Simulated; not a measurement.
# LaSi2Ru2: the change of pressure and energy above given cell with volume ratio

All results are calculated. Plane-wave density functional theory, PAW datasets, Gaussian smearing 0.05 eV: equation of state, the given zero-pressure cell scaled in volume with shape and atoms relaxed.

The cell before it is scaled or strained (space group I4/mmm, No. 139):
```
cell vectors (Å)
  -2.1047     2.1047     4.9194
   2.1047    -2.1047     4.9194
   2.1047     2.1047    -4.9194
atoms (fractions of the cell vectors)
La  0.00000  0.00000  0.00000
Ru  0.75000  0.25000  0.50000
Ru  0.25000  0.75000  0.50000
Si  0.36330  0.36330  0.00000
Si  0.63670  0.63670  0.00000
```

Settings of every row: functional PBE; exact exchange fraction 0; fraction rule fixed; exchange screening 0 Å⁻¹; dispersion D3(BJ)-ATM; spin treatment none; moment partition spheres; spin axis none; wave cutoff 420 eV; k mesh 8x8x8.

Atom hubbard u: 0 on all atoms.

Limits: no spin-orbit coupling, which matters for these elements.

| row | volume ratio | V (Å³/atom) | pressure (GPa) | energy above given cell (meV per atom) |
| --- | --- | --- | --- | --- |
| 1 | 0.96 | 16.736 | 6.08 | 12.69 |
| 2 | 0.98 | 17.085 | ? | ? |
| 3 | 1 | 17.434 | 0.03 | 0 |
| 4 | 1.02 | 17.782 | -2.49 | 2.78 |
| 5 | 1.04 | 18.131 | -4.62 | 10.62 |

Question: what pressure and energy above given cell should row 2 give?

Worked fit of pressure. Take u = (V_r/V)^(2/3) − 1 with V_r = 17.608 Å³ an atom, which is twice the finite (Eulerian) strain; such expansions in the strain, on which the Birch-Murnaghan equation of state is built, carry the rest volume and the bulk modulus. The shown rows have u = 0.03444, 0.00664, -0.00653, -0.01932. Least squares give pressure = −1.269 + 188.13 × u + 735.4 × u² GPa; a straight line predicts inner rows, each left out in turn, worse (root mean square 0.32 against 0.049 GPa). The rows lie off it by 0.00, 0.02, -0.02, 0.01. The pressure vanishes at u = 0.0066, or V = 17.44 Å³ an atom, and there the bulk modulus with shape and atoms relaxed is B = −V dP/dV = (2/3)(1 + u) dP/du = 133 GPa. The withheld row has u = 0.02031, so the fit gives −1.269 + 188.13 × (0.02031) + 735.4 × (0.02031)² = 2.86 GPa.

The calculation gave 2.86 GPa. The fit meets it to the printed digit.

Worked fit of energy above given cell. Take u = (V_r/V)^(2/3) − 1 with V_r = 17.608 Å³ an atom, which is twice the finite (Eulerian) strain; such expansions in the strain, on which the Birch-Murnaghan equation of state is built, carry the rest volume and the bulk modulus. The shown rows have u = 0.03444, 0.00664, -0.00653, -0.01932. Least squares give energy above given cell = 0.697 − 204.76 × u + 16050.9 × u² meV per atom; a straight line predicts inner rows, each left out in turn, worse (root mean square 7.1 against 0.13 meV per atom). The rows lie off it by 0.01, -0.05, 0.06, -0.02 (root mean square 0.041 meV per atom). Its lowest point lies at u = 0.0064, or V = 17.44 Å³ an atom, and the curvature there gives the bulk modulus with shape and atoms relaxed, B = (4/9)(1 + u)² E″(u)/V = 133 GPa. The withheld row has u = 0.02031, so the fit gives 0.697 − 204.76 × (0.02031) + 16050.9 × (0.02031)² = 3.16 meV per atom.

The calculation gave 3.03 meV per atom. The fit lies 0.13 meV per atom (4.3 % of the value, 1 % of the column's range) above it; its largest miss of a shown row is 0.06 meV per atom.

Timing: 5 of the runs behind this (inputs of 5 atoms) took 5.4 to 7.9 s of wall time each (median 7.1 s), on 8 threads of Arm Neoverse V1. Launch command: `dft run input.yaml --threads 8 --pin off --max-ram 12288MiB --backend cpu --events-out ev --progress --plain --runs-dir out`. The hosts were shared, and the program was a development build.
